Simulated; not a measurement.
**Calculated with an electronic-structure code: CrO₂, settings compared**

The command:

```bash
dft run input.yaml --threads 1 --pin off --max-ram 2560MiB --backend cpu --events-out ev --progress --plain --runs-dir out
```

input.yaml:

```yaml
crystal:
  lattice:
    - [4.34365407, 0.0, 0.0]
    - [0.0, 4.34365407, 0.0]
    - [0.0, 0.0, 2.85530828]
  atoms:
    - { symbol: Cr, position: [0.0, 0.0, 0.0], spin: 2.1 }
    - { symbol: Cr, position: [0.5, 0.5, 0.5], spin: 2.1 }
    - { symbol: O, position: [0.304, 0.304, 0.0], spin: -0.3 }
    - { symbol: O, position: [0.696, 0.696, 0.0], spin: -0.3 }
    - { symbol: O, position: [0.804, 0.196, 0.5], spin: -0.3 }
    - { symbol: O, position: [0.196, 0.804, 0.5], spin: -0.3 }
kpoints:
  mp_grid: { grid: [4, 4, 6], shift: [0, 0, 0] }
magnetization:
  spin_polarized: true
scf:
  occupations: { method: fermi_dirac, width: 0.0398 }
hamiltonian:
  pseudopotentials: { kind: paw }
  xc: pbe
  hubbard:
    sites: [{ species: Cr, l: d, u_eff: 6.91 }]
    projectors: all-electron-ortho-atomic
basis:
  ecutwfc: 420
output:
  forces: true
  stress: true
  eigenvalues: true
relax:
  max_steps: 40
  cell: {}
```

Origin of the cell: a known structure type with other elements, at an estimated volume, so it need not be a known compound.

Output of this run (shortened):

```
SCF iter   1: F=—  HF=-9012.962926 eV  Δρ=8.83e-2  dr2=5.37e0  dr2_m=1.17e0  M=4.000 μB ∫|m|=5.838 μB  defer=2
SCF iter   2: F=—  HF=-9013.758533 eV  Δρ=3.14e-2  dr2=8.74e-1  dr2_m=9.69e-2  M=4.000 μB ∫|m|=6.329 μB  defer=122
SCF iter   3: F=—  HF=-9014.487098 eV  Δρ=1.77e-2  dr2=2.16e-1  dr2_m=2.46e-2  M=4.000 μB ∫|m|=6.593 μB  defer=122
SCF iter   4: F=—  HF=-9014.945954 eV  Δρ=5.22e-3  dr2=2.56e-2  dr2_m=2.06e-3  M=4.000 μB ∫|m|=6.651 μB  defer=122
SCF iter   5: F=—  HF=-9015.231824 eV  Δρ=4.58e-3  dr2=1.05e-2  dr2_m=4.28e-3  M=4.000 μB ∫|m|=6.749 μB  defer=121
[… 15 lines left out …]
SCF iter  21: F=—  HF=-9015.666851 eV  Δρ=2.01e-5  dr2=4.64e-7  dr2_m=3.91e-8  M=4.000 μB ∫|m|=6.878 μB  defer=107
SCF iter  22: F=—  HF=-9013.768521 eV  Δρ=2.48e-2  dr2=1.23e-1  dr2_m=1.07e-1  M=4.000 μB ∫|m|=7.299 μB  defer=107
SCF iter  23: F=—  HF=-9015.666851 eV  Δρ=2.71e-5  dr2=9.42e-7  dr2_m=4.24e-8  M=4.000 μB ∫|m|=6.878 μB  defer=86
SCF iter  24: F=—  HF=-9015.666851 eV  Δρ=3.82e-5  dr2=1.21e-6  dr2_m=7.77e-8  M=4.000 μB ∫|m|=6.878 μB  defer=86
SCF iter  25: F=-9015.666851 eV  HF=-9015.666851 eV  Δρ=5.50e-6  dr2=8.51e-8  dr2_m=1.25e-9  M=4.000 μB ∫|m|=6.878 μB
relax step   1: F+E_penalty+E_count = -9015.666851 eV  Δ(F+E_penalty+E_count) = +0.000e0 eV  max|allowed force component| = 3.960e-1 eV/Å  Δτ_max = 0.0000 Å  P = +37.013 GPa  Ω = 53.872 Å³  ( […]
relax step   2: F+E_penalty+E_count = -9016.299050 eV  Δ(F+E_penalty+E_count) = -6.322e-1 eV  max|allowed force component| = 1.890e-1 eV/Å  Δτ_max = 0.0005 Å  P = +16.579 GPa  Ω = 57.838 Å³ […]
relax step   3: F+E_penalty+E_count = -9016.491356 eV  Δ(F+E_penalty+E_count) = -1.923e-1 eV  max|allowed force component| = 5.437e-2 eV/Å  Δτ_max = 0.0007 Å  P = +2.370 GPa  Ω = 61.490 Å³  e […]
relax step   4: F+E_penalty+E_count = -9016.493276 eV  Δ(F+E_penalty+E_count) = -1.920e-3 eV  max|allowed force component| = 1.451e-2 eV/Å  Δτ_max = 0.0030 Å  P = -0.101 GPa  Ω = 62.199 Å³  e […]
relax step   5: F+E_penalty+E_count = -9016.493442 eV  Δ(F+E_penalty+E_count) = -1.655e-4 eV  max|allowed force component| = 2.339e-3 eV/Å  Δτ_max = 0.0011 Å  P = +0.002 GPa  Ω = 62.178 Å³  e […]
relax step   6: F+E_penalty+E_count = -9016.602722 eV  Δ(F+E_penalty+E_count) = -1.093e-1 eV  max|allowed force component| = 2.761e-3 eV/Å  Δτ_max = 0.0000 Å  P = +2.750 GPa  Ω = 62.178 Å³  stress off target by 3.04e0 GPa […]
relax step   7: F+E_penalty+E_count = -9016.606418 eV  Δ(F+E_penalty+E_count) = -3.697e-3 eV  max|allowed force component| = 6.440e-5 eV/Å  Δτ_max = 0.0013 Å  P = +0.403 GPa  Ω = 63.083 Å³  e […]
relax step   8: F+E_penalty+E_count = -9016.605711 eV  Δ(F+E_penalty+E_count) = +7.073e-4 eV  max|allowed force component| = 2.084e-3 eV/Å  Δτ_max = 0.0006 Å  P = +0.001 GPa  Ω = 63.236 Å³  e […]
relax step   9: F+E_penalty+E_count = -9016.611583 eV  Δ(F+E_penalty+E_count) = -5.872e-3 eV  max|allowed force component| = 1.848e-3 eV/Å  Δτ_max = 0.0000 Å  P = +0.033 GPa  Ω = 63.236 Å³  stress off target by 4.62e-2 GPa […]
a single-point calculation of the run's input, under the relaxation's own `scf.mixing.negative_modes` where the relaxation goes by `scf.lower_state_search: light` itself or types `scf.max_ite […]
SCF converged after 8 iterations
Magnetization: 4.0000 μB (28.0000 up, 24.0000 down)
Absolute magnetization: 7.9293 μB (∫|ρ↑−ρ↓|, with the PAW one-centre terms)
Spin contamination: 1.4182 ħ² per cell (⟨S²⟩ above its minimum at these occupations)
Per-site moments (μB) at R_I (Å): [(2.415188, 0.810489), (2.415188, 0.810489), (-0.448908, 0.810489), (-0.448908, 0.810489), (-0.448908, 0.810489), (-0.448908, 0.810489)]
Free energy (F): -9016.611583 eV
Harris-Foulkes:  -9016.611583 eV  (|F-HF|=3.46e-11)
Internal energy: -9016.599325 eV  (E = F + TS)
E sigma→0 (E₀):  -9016.605454 eV
Entropy (-TS):   -0.012258 eV (-2.043 meV/atom)
Fermi energy:    8.537300 eV
--- Per-component energies (eV) ---
  E_band       = -583.620804
  E_kinetic    = 1369.714439
  E_local      = -4645.674423  (includes V_loc(G=0)·N_el)
  E_nonlocal   = 348.293932
  E_hartree    = 1847.241227
  E_xc         = -569.236887
  E_vxc        = -725.706201  (∫ρ·V_xc dr)
  E_hubbard    = 7.937288  (on-site DFT+U / exact-exchange correction)
  E_vhub       = -13.013607  (the Hubbard potential's part of the band-sum identity)
  E_paw        = -3017.948115  (= ΣΔE_a)
  E_vpaw       = -611.728177  (= ΣTr[D̂ρ^β])
  E_aug_tail   = 0.010468  (compensation charges beyond the density's cutoff)
  E_ewald      = -4356.937253
  E_smearing   = -0.012258  (= −TS)
  Σ components = -9016.611583   (vs F -9016.611583, Δ=0.00e0)
--- Forces (eV/Å), atoms counted from 1 ---
  atom   1  Cr    -0.000000    -0.000000     0.000000
  atom   2  Cr    -0.000000    -0.000000     0.000000
  atom   3  O     -0.001848    -0.001848     0.000000
  atom   4  O      0.001848     0.001848     0.000000
  atom   5  O     -0.001848     0.001848     0.000000
  atom   6  O      0.001848    -0.001848     0.000000
  max |Σ_I F_I| component: 5.20e-18 eV/Å
--- Stress (GPa, compression-positive) ---
        0.046237      -0.000000       0.000000
       -0.000000       0.046237       0.000000
        0.000000       0.000000       0.007821
  P = ⅓ Tr σ = 0.0334 GPa (0.334 kbar)
--- Relaxed structure (7 steps of the walk, 7 accepted, 2 SCFs on fresh bases) ---
  F+E_penalty+E_count = -9016.611583 eV   max|allowed force component| = 1.848e-3 eV/Å   (the final SCF, on the basis selected at the relaxed cell)
  cell:  # Å, volume = 63.2363 Å³
    - [4.567442, 0.0, 0.0]
    - [0.0, 4.567442, 0.0]
    - [0.0, 0.0, 3.031241]
  atoms:
    - { symbol: Cr, position: [0.0, 0.0, 0.0] }
    - { symbol: Cr, position: [0.5, 0.5, 0.500000] }
    - { symbol: O, position: [0.304183, 0.304183, 0.0] }
    - { symbol: O, position: [0.695817, 0.695817, 0.0] }
    - { symbol: O, position: [0.804183, 0.195817, 0.500000] }
    - { symbol: O, position: [0.195817, 0.804183, 0.500000] }
```

The same input was run again with these changes:

1. `scf.algorithm` default → density_mixing; `scf.occupations.width` 0.0398 → 0.3; `basis.ecutwfc` 420 → "58.8 Ry"
2. `kpoints.mp_grid.grid` [4, 4, 6] → [2, 2, 3]; `basis.ecutwfc` 420 → "18.4 Ry"; `scf.mixing.algorithm` default → anderson; `scf.mixing.beta` default → 0.3; `scf.mixing.ndim` default → 4
3. `kpoints.mp_grid.shift` [0, 0, 0] → [0.5, 0.5, 0.5]
4. `kpoints.mp_grid.grid` [4, 4, 6] → [6, 6, 9]

```json
{"run": "base", "end": "converged", "SCF iterations": "94", "volume (Å³/atom)": "10.54", "max force component (eV/Å)": "0.002", "gap on mesh (eV)": "none", "moment (μB)": "4.00", "ΔE(σ→0) (meV/atom)": "0"}
{"run": "1", "end": "converged", "SCF iterations": "76", "volume (Å³/atom)": "10.65", "max force component (eV/Å)": "0.004", "gap on mesh (eV)": "–", "moment (μB)": "4.05", "ΔE(σ→0) (meV/atom)": "-7.74"}
{"run": "2", "end": "relaxation steps ran out", "SCF iterations": "347", "volume (Å³/atom)": "–", "max force component (eV/Å)": "–", "gap on mesh (eV)": "–", "moment (μB)": "–", "ΔE(σ→0) (meV/atom)": "–"}
{"run": "3", "end": "converged", "SCF iterations": "109", "volume (Å³/atom)": "10.54", "max force component (eV/Å)": "0.000", "gap on mesh (eV)": "none", "moment (μB)": "4.00", "ΔE(σ→0) (meV/atom)": "0.53"}
{"run": "4", "end": "converged", "SCF iterations": "97", "volume (Å³/atom)": "10.54", "max force component (eV/Å)": "0.001", "gap on mesh (eV)": "none", "moment (μB)": "4.00", "ΔE(σ→0) (meV/atom)": "-0.52"}
```

Energies are compared only where functional, datasets, charge and starting cell are the same.

Not properties of the system: run 1 (too coarse or loose: `scf.occupations.width` = 0.3).

Caveats of the base run: one start, so the magnetic state may not be the lowest; the end state was compared with a single point and may differ; the k mesh is coarse if the cell is a metal; the relaxation held the start's symmetry, so the end may be a saddle point.

Run 1: wide smearing.

Time of the base run: 68 s of wall time on 1 CPU thread(s) of a shared host, from the program's own first density.
